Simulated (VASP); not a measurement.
# Settings for SiC: charges projected on sites

SiC, F-43m (no. 216), 2 atoms in the cell. PBEsol, site projections; PAW potentials Si, C (PBE set). VASP 6.6.1.

Wanted: projected electrons within 0.01 e.

Projected electrons: the deviation is the largest of any single atom's charge.

POSCAR:
```
SiC
1.0
    0.0000000000      2.1790000000      2.1790000000
    2.1790000000      0.0000000000      2.1790000000
    2.1790000000      2.1790000000      0.0000000000
Si C
1 1
Direct
    0.0000000000      0.0000000000      0.0000000000
    0.7500000000      0.7500000000      0.7500000000
```

The series start from Cutoff ENCUT (eV): 500; k mesh: 8 × 8 × 8; PREC: Accurate. Each series keeps the choices made before it, and each single choice may use up half of a tolerance. Times cover all steps of a run.

## Cutoff ENCUT (eV)

| Cutoff ENCUT (eV) | Projected electrons, largest deviation (e) | Time (s) |
|---|---|---|
| 300 | 0.014 | 3.4 |
| 400 | 0.007 | 4.9 |
| 500 | 0.001 | 5.7 |
| 700 (reference) | 0.000 | 8.7 |

Chosen: 500, the loosest value from which every tighter one stays within half of the tolerance.

## k mesh

| k mesh | Projected electrons, largest deviation (e) | Time (s) |
|---|---|---|
| 4 × 4 × 4 | 0.009 | 3.5 |
| 6 × 6 × 6 | 0.002 | 3.8 |
| 8 × 8 × 8 | 0.003 | 5.7 |
| 11 × 11 × 11 (reference) | 0.000 | 7.5 |

Chosen: 6 × 6 × 6.

## PREC

| PREC | Projected electrons, largest deviation (e) | Time (s) |
|---|---|---|
| Accurate | 0.000 | 3.8 |
| Normal | 0.000 | 3.6 |
| Single | 0.000 | 3.2 |

Chosen: Accurate; no other choice that stays within half of the tolerance saves 30 % of the time.

## All choices together

| Input | Projected electrons, largest deviation (e) | Time (s) |
|---|---|---|
| program defaults, k points 0.5 per Å apart (naive) | 0.011 | 2.3 |
| chosen settings | 0.003 | 3.8 |
| reference settings throughout | 0.000 | 11 |

The tolerance is met.

## The input

INCAR.step1:
```
SYSTEM = SiC
ALGO = Normal
EDIFF = 1E-6
ENCUT = 500
GGA = PS
ISMEAR = 0
KPAR = 2
LASPH = .TRUE.
LCHARG = .FALSE.
LREAL = .FALSE.
LWAVE = .TRUE.
NBANDS = 11
NELM = 120
PREC = Accurate
SIGMA = 0.02
```

INCAR.step2, as INCAR.step1 but for:
```
- ALGO = Normal
- LWAVE = .TRUE.
- NELM = 120
+ ALGO = None
+ ISTART = 1
+ LORBIT = 11
+ LWAVE = .FALSE.
+ NELM = 1
```

INCAR.step3, as INCAR.step2 but for:
```
- LORBIT = 11
+ LORBIT = 1
+ RWIGS = 1.110 0.760
```

KPOINTS:
```
Automatic mesh
0
Gamma
  6 6 6
  0 0 0
```

Commands (each step's output is kept before the next begins):
```
cat potpaw_PBE.64/Si/POTCAR potpaw_PBE.64/C/POTCAR > POTCAR
cp INCAR.step1 INCAR
mpirun -np 2 vasp_std > vasp.out
cp INCAR.step2 INCAR
mpirun -np 2 vasp_std > vasp.out
cp INCAR.step3 INCAR
mpirun -np 2 vasp_std > vasp.out
```

Limits: no moments are computed without spin; projected charges hang on the spheres or projectors and don't add up to the electrons in the cell.

The chosen input took VASP 6.6.1 3.8 s on 2 cores (Intel Xeon Platinum 8488C (Sapphire Rapids)), a shared host.
